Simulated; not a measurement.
Input

```yaml
crystal:
  lattice:
    - [5.1360075333, 0.0, 0.0]
    - [0.0, 5.1360075333, 0.0]
    - [0.0, 0.0, 5.1360075333]
  atoms:
    - { symbol: Al, position: [1.0, 1.0, 1.0] }
    - { symbol: Al, position: [0.5, 0.5, 0.5] }
    - { symbol: Al, position: [0.25, 1.0, 0.5] }
    - { symbol: Al, position: [0.75, 1.0, 0.5] }
    - { symbol: Al, position: [0.5, 0.25, 0.0] }
    - { symbol: Al, position: [0.5, 0.75, 0.0] }
    - { symbol: Al, position: [0.0, 0.5, 0.25] }
    - { symbol: Al, position: [0.0, 0.5, 0.75] }
hamiltonian:
  xc: pbe
  pseudopotentials:
    kind: paw
    paw:
      Al: "pseudopotentials/Al.paw"
basis:
  ecutwfc: 420
  fft_grid_basis: typed
kpoints:
  mp_grid: { grid: [7, 7, 7], shift: [0, 0, 0] }
magnetization:
  spin_polarized: false
scf:
  occupations: { method: fermi_dirac, width: 0.1 }
```

Output

```
Engine: dft, x86_64-unknown-linux-gnu
Pseudopotentials: kind: paw
Pseudopotential: Al, paw, valence charge 3, recommended cutoff 420 eV (normal) 
Functional definition: PBE
  parameter kappa = 0.804
  parameter beta = 0.06672455060314922
  exchange = pbe_x(kappa = kappa, mu = beta*pi^2/3)
  correlation = pbe_c(beta = beta)
Crystal: 8 atoms, lattice volume = 135.481 Å³
Basis set: ecut = 420 eV, 2601 PW (Γ)
Bands: 20, of which v1, the nominal top of the filled ones, is band 12 counted from 1 (11 counted from 0)
Symmetry: 48 space group operations
Space group: Pm-3n (ITA 223), of the structure as read, at distance tolerance 5.1e-5 Å
k-points: 20 of 343
Non-local potential: Al, projectors of the file, l = 0: 2, l = 1: 2, l = 2: 1
PAW form: soft (Blöchl's): semilocal exchange-correlation on the pseudo side does not see the compensation charge
PAW one-centre angular grid: Al, 110 points (default); XC on 64 Gauss nodes
Initial density: superposition of atomic densities (neutral atoms: chi_scale 0, normalization atom), corrected by the library's trained network
Initial wavefunctions: pseudopotential atomic-orbital guess
Functional: x = pbe(κ = 0.804, μ = 0.2195149727645171), c = pbe(β = 0.06672455060314922)
SCF iter   1: F=—  HF=-4299.471436 eV  |F-HF|=—  |Δ(HF+E_count)|=         —  Δρ=1.10e-3  dr2=1.69e-3  ethr=1.77e-3  ⟨swp⟩=6.1  Hψ=2289  notcnv=0
SCF iter   2: F=—  HF=-4299.471500 eV  |F-HF|=—  |Δ(HF+E_count)|=   6.43e-5  Δρ=6.76e-4  dr2=6.42e-4  ethr=7.03e-6  ⟨swp⟩=1.7  Hψ=603  notcnv=0
SCF iter   3: F=—  HF=-4299.471450 eV  |F-HF|=—  |Δ(HF+E_count)|=   4.97e-5  Δρ=4.88e-5  dr2=3.32e-6  ethr=2.67e-6  ⟨swp⟩=2.0  Hψ=620  notcnv=0
SCF iter   4: F=—  HF=-4299.471451 eV  |F-HF|=—  |Δ(HF+E_count)|=   5.62e-7  Δρ=1.03e-5  dr2=1.56e-7  ethr=1.38e-8  ⟨swp⟩=1.3  Hψ=446  notcnv=0
iter 5 did not close the SCF: its close was put off for the readings that it lacked (scf_convergence_deferred on its scf_iter line)
SCF iter   5: F=-4299.471451 eV  HF=-4299.471451 eV  |F-HF|=4.48e-9  |Δ(HF+E_count)|=   5.59e-8  Δρ=2.36e-6  dr2=8.32e-9  ethr=6.50e-10  ⟨swp⟩=1.8  Hψ=580  notcnv=0
SCF iter   6: F=-4299.471451 eV  HF=-4299.471451 eV  |F-HF|=1.55e-11  |Δ(HF+E_count)|=   3.68e-9  Δρ=1.61e-7  dr2=4.11e-11  ethr=3.47e-11  ⟨swp⟩=1.0  Hψ=1121  notcnv=0
SCF 1 converged in 6 iterations: F = -4299.471451 eV  dr2 = 4.11e-11
SCF converged after 6 iterations
Free energy (F): -4299.471451 eV
Harris-Foulkes:  -4299.471451 eV  (|F-HF|=1.55e-11)
Internal energy: -4299.366651 eV  (E = F + TS)
E sigma→0 (E₀):  -4299.419051 eV
Entropy (-TS):   -0.104800 eV (-13.100 meV/atom)
Fermi energy:    7.697894 eV
--- Per-component energies (eV) ---
  E_band       = 79.623350
  E_kinetic    = 179.880044
  E_local      = 73.397922  (includes V_loc(G=0)·N_el)
  E_nonlocal   = 83.217390
  E_hartree    = 1.309854
  E_xc         = -316.822074
  E_vxc        = -230.234259  (∫ρ·V_xc dr)
  E_paw        = -3738.633321  (= ΣΔE_a)
  E_vpaw       = -29.257444  (= ΣTr[D̂ρ^β])
  E_aug_tail   = -0.000018  (compensation charges beyond the density's cutoff)
  E_ewald      = -581.716448
  E_smearing   = -0.104800  (= −TS)
  E_closure    = 0.000000  (closes the sum)
  Σ components = -4299.471451   (vs F -4299.471451, Δ=0.00e0)
```

Cost: the run behind this (8 atoms in its input) took 2.6 s (wall time) on 2 threads (processor not recorded). The program was a development build.
